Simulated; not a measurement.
# Na (hP4 type): a single-point run

Wanted: a converged single-point run for Na (hP4 type), and a check of what comes out. The structure is shown as the input types it.

Computed with an electronic-structure code (DFT, PBE, PAW with the program's default frozen-core files, scalar-relativistic, unless a step's input says otherwise).

1 further run of the same task is left out (set aside as unsound or not needed).

**1. Starting point**

It takes space group P6_3/mmc (No. 194, hexagonal). Conventional cell: a = 1.914 Å, b = 1.914 Å, c = 6.089 Å, α = 90.00°, β = 90.00°, γ = 120.00°. Na (site symmetry -3m) is surrounded by 12 Na at 1.88 to 1.91 Å. Na (site symmetry -6m2) is surrounded by 12 Na at 1.88 to 1.91 Å.

Structure file:

```
Na
1.0
     1.91410    0.00000    0.00000
    -0.95705    1.65766    0.00000
     0.00000    0.00000    6.08902
Na
4
Direct
  0.00000 0.00000 0.00000
  0.00000 0.00000 0.50000
  0.33333 0.66667 0.25000
  0.66667 0.33333 0.75000
```

**2. The run**

input.yaml reads:

```yaml
crystal:
  lattice:
    - [1.91410369, 0.0, 0.0]
    - [-0.95705184, 1.65766242, 0.0]
    - [0.0, 0.0, 6.0890242]
  atoms:
    - { symbol: Na, position: [0.0, 0.0, 0.0] }
    - { symbol: Na, position: [0.0, 0.0, 0.5] }
    - { symbol: Na, position: [0.3333333333, 0.6666666667, 0.25] }
    - { symbol: Na, position: [0.6666666667, 0.3333333333, 0.75] }
kpoints:
  mp_grid: { grid: [8, 8, 5] }
scf:
  occupations: { method: fermi_dirac, width: 0.1 }
  max_iter: 75
hamiltonian:
  xc: pbe
  pseudopotentials: { kind: paw }
output:
  forces: true
  stress: true
  eigenvalues: true
  populations: true
```

Started as:

```bash
> dft run input.yaml --threads 1 --pin off --max-ram 3072MiB --backend cpu --events-out ev --progress --plain --runs-dir out
```

Q: Will this input give a usable result? If not, why, and what should change?

The run converged and reported no error. It gives a pressure of 797 GPa, which is large; a structure far from rest gives such values too, whatever the setting.

Lengths in ångström are taken as bohr, or scaled as if they were, so every distance is 0.53 of its value. The shortest distance in the input is 1.88 Å, between atoms 1 (Na) and 3 (Na).

What to do: remove the wrong conversion.

Of two timed runs behind this (inputs of 4 atoms), the shorter took 0.82 s of wall time and the longer 2.6 s, on one thread of Intel Xeon Platinum 8488C (Sapphire Rapids). The hosts were shared with other jobs. The program was a development build.
